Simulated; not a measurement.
Computed with DFT PBE, scalar-relativistic, plane waves, PAW. Settings: cutoff 420 eV, Γ-centred meshes spaced at most about 0.3 Å⁻¹, and about 0.25 Å⁻¹ or finer for metals (2π included), Gaussian smearing. No spin polarisation.

Each guess is relaxed in cell and atoms at zero pressure, on a coarse mesh first where it starts far from rest and then on a converged one. The steps can't lower the symmetry of the start, but it can rise. Energies are static (0 K, no zero-point motion).

Two unrelaxed guesses for As2CO3:

Guess 1.

Space group P6/mmm (No. 191). a = 5.219 Å, b = 5.219 Å, c = 3.660 Å, α = 90.00°, β = 90.00°, γ = 120.00°
| atom | site | symmetry | x | y | z |
| --- | --- | --- | --- | --- | --- |
| As | 2c | -6m2 | 0.3333 | 0.6667 | 0.0000 |
| C | 1a | 6/mmm | 0.0000 | 0.0000 | 0.0000 |
| O | 3g | mmm | 0.5000 | 0.0000 | 0.5000 |

Guess 2.

Space group P-3m1 (No. 164). a = 5.046 Å, b = 5.046 Å, c = 4.182 Å, α = 90.00°, β = 90.00°, γ = 120.00°
| atom | site | symmetry | x | y | z |
| --- | --- | --- | --- | --- | --- |
| As | 2d | 3m. | 0.6667 | 0.3333 | 0.3121 |
| C | 1b | -3m. | 0.0000 | 0.0000 | 0.5000 |
| O | 3e | .2/m. | 0.5000 | 0.0000 | 0.0000 |

Problem. Which guess leads to the lower structure, and by how much?

Solution. Guess 2 ends lower, by 0.31 eV/atom. Guess 1: P6/mmm at 14.4 Å³/atom → P6/mmm at 13.0 Å³/atom; Guess 2: P-3m1 at 15.4 Å³/atom → P-3m1 at 17.0 Å³/atom. The shortest distance is 2.16 Å (As–O) in the end of guess 1 and 1.78 Å (As–O) in the end of guess 2. End of guess 1. Conventional cell: a = 5.599 Å, c = 2.873 Å. As is surrounded by 6 O at 2.16 Å, 2 As at 2.87 Å, 3 As at 3.23 Å and 3 C at 3.23 Å; C is surrounded by 2 C at 2.87 Å, 12 O at 3.15 Å and 6 As at 3.23 Å (long against the sum of covalent radii); around O lie 4 As at 2.16 Å, 6 O at 2.80–2.87 Å and 4 C at 3.15 Å. End of guess 2. Conventional cell: a = 5.334 Å, c = 4.135 Å. As is surrounded by 3 O at 1.78 Å and 3 C at 3.29 Å; around C lie 6 As at 3.29 Å and 12 O at 3.37 Å (long against the sum of covalent radii); around O lie 2 As at 1.78 Å, 4 O at 2.67 Å and 4 C at 3.37 Å.

Ends held by symmetry can be saddle points. Neither end is the lowest form computed: that has space group P-4m2 (No. 115) and lies 31 meV/atom below the better end. Even the lowest of the cells shown lies +0.54 eV/atom against the elements. No dispersion correction is applied, so the spacing and binding between layers, chains or molecules are poorly described (P-3m1), and this can change margins and order among such cells. C stands nearly free of neighbours here, and without spin polarisation the energy of such atoms comes out too high. Some types were kept out of the candidates beforehand, so the set may lack a known form.
